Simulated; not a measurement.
Computed with DFT PBE, scalar-relativistic, plane waves, PAW. Settings: cutoff 420 eV, Γ-centred meshes spaced at most about 0.3 Å⁻¹, and about 0.25 Å⁻¹ or finer for metals (2π included), Gaussian smearing. No spin polarisation.

All energies are static (0 K, no zero-point motion).

Problem. Order these relaxed structures of ZrSn₂S₃ by energy, lowest first, with the energy over the lowest of them.
A.

```
CELL_PARAMETERS angstrom
3.50977 2.02637 3.37473
-3.50977 2.02637 3.37473
0.00000 -4.05273 3.37473
ATOMIC_POSITIONS crystal
Zr 0.00000 0.00000 0.00000
Sn 0.65979 0.65979 0.65979
Sn 0.34021 0.34021 0.34021
S 0.00000 0.50000 0.00000
S 0.50000 0.00000 0.00000
S 0.00000 0.00000 0.50000
```

B.

```
CELL_PARAMETERS angstrom
3.60683 0.00000 0.00000
-1.80341 3.12360 0.00000
0.00000 0.00000 12.74032
ATOMIC_POSITIONS crystal
Zr 0.00000 0.00000 0.00000
Sn 0.33333 0.66667 0.65162
Sn 0.66667 0.33333 0.34838
S 0.33333 0.66667 0.11954
S 0.66667 0.33333 0.88046
S 0.00000 0.00000 0.50000
```

Solution. B (0 meV/atom), A (222 meV/atom). Forms: B P-3m1; A R-3m. Counting S atoms around Sn and Zr (those within 1.25 times the shortest such distance or 1.15 times the sum of covalent radii, 1.27 where that leaves under three): B has Zr 6, Sn 3; A has Zr 6, Sn 3. Both come from invented guesses.

Weakly bound directions are ill-defined at this level, which has no dispersion term (P-3m1), and this can change margins and order among such cells. Cells relaxed within their symmetry can be saddle points. Some candidate types were left out of the draw beforehand, so a known form may be missing.
